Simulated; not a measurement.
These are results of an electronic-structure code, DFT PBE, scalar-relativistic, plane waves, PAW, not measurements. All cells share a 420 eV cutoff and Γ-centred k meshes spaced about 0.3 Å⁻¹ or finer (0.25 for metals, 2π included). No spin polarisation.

All energies are static (0 K, no zero-point motion).

Two relaxed structures of YMg2CdSe:

A.

```yaml
crystal:
  lattice:
    - [4.87774, 0.00000, 0.00000]
    - [-2.43887, 4.22425, 0.00000]
    - [0.00000, 0.00000, 6.59351]
  atoms:
    - { symbol: Y, position: [0.00000, 0.00000, 0.95922] }
    - { symbol: Mg, position: [0.66667, 0.33333, 0.56627] }
    - { symbol: Mg, position: [0.33333, 0.66667, 0.35901] }
    - { symbol: Cd, position: [0.00000, 0.00000, 0.45880] }
    - { symbol: Se, position: [0.66667, 0.33333, 0.96868] }
```

B.

```yaml
crystal:
  lattice:
    - [6.15768, 0.00000, 0.00000]
    - [0.00000, 6.15768, 0.00000]
    - [0.00000, 0.00000, 6.18697]
  atoms:
    - { symbol: Y, position: [0.00000, 0.00000, 0.00000] }
    - { symbol: Y, position: [0.50000, 0.50000, 0.00000] }
    - { symbol: Mg, position: [0.75000, 0.25000, 0.50000] }
    - { symbol: Mg, position: [0.25000, 0.75000, 0.50000] }
    - { symbol: Mg, position: [0.75000, 0.75000, 0.50000] }
    - { symbol: Mg, position: [0.25000, 0.25000, 0.50000] }
    - { symbol: Cd, position: [0.00000, 0.50000, 0.78213] }
    - { symbol: Cd, position: [0.50000, 0.00000, 0.21787] }
    - { symbol: Se, position: [0.00000, 0.50000, 0.20670] }
    - { symbol: Se, position: [0.50000, 0.00000, 0.79330] }
```

Question: Which would you expect to be lower, and how large is the difference?

Answer: A is lower, by 40 meV/atom. A has space group P3m1 (No. 156), 27.2 Å³/atom and no gap on its mesh; B has space group P4/nmm (No. 129), 23.5 Å³/atom and no gap. Counting Cd, Mg or Y atoms around Se (for each partner element, those within 1.25 times its shortest distance or 1.15 times the sum of covalent radii, where it is the nearest in units of that sum or under 1.3), A has Se 4 and B has Se 9. The lower one is the more open, so pressure narrows the difference. In A, Y has 3 Se at 2.82 Å and 2 Cd at 3.29–3.30 Å; around Mg on its first site lie 1 Se at 2.65 Å, 3 Cd at 2.90 Å and 3 Mg at 3.13 Å; Cd has 6 Mg at 2.89–2.90 Å and 2 Y at 3.29–3.30 Å; Se has 1 Mg at 2.65 Å and 3 Y at 2.82 Å; 1 more site not described. In B, Y is surrounded by 4 Se at 3.33 Å, 4 Cd at 3.36 Å and 8 Mg at 3.78 Å; around Mg lie 2 Cd at 2.79 Å, 2 Se at 2.83 Å, 4 Mg at 3.08 Å and 4 Y at 3.78 Å; Cd has 1 Se at 2.63 Å, 4 Mg at 2.79 Å and 4 Y at 3.36 Å; around Se lie 1 Cd at 2.63 Å, 4 Mg at 2.83 Å and 4 Y at 3.33 Å. Both come from trial cells of a structure search, whose lowest cell (P4mm, 25.3 Å³/atom) lies 113 meV/atom below the lower of the two.

Cells relaxed within their symmetry can be saddle points. Some candidate types were left out of the draw beforehand, so a known form may be missing.

Cost: 3 of the runs behind this (PBE cell relaxation; inputs of 5 to 10 atoms) needed 27 s to 8.4 min of wall time each, on 1 to 4 threads of Arm Neoverse V2. Launch command of the longest: `dft run input.yaml --threads 1 --pin off --max-ram 2560MiB --backend cpu --events-out ev --progress --plain --runs-dir out`. The hosts were shared with other jobs. The program was a development build.
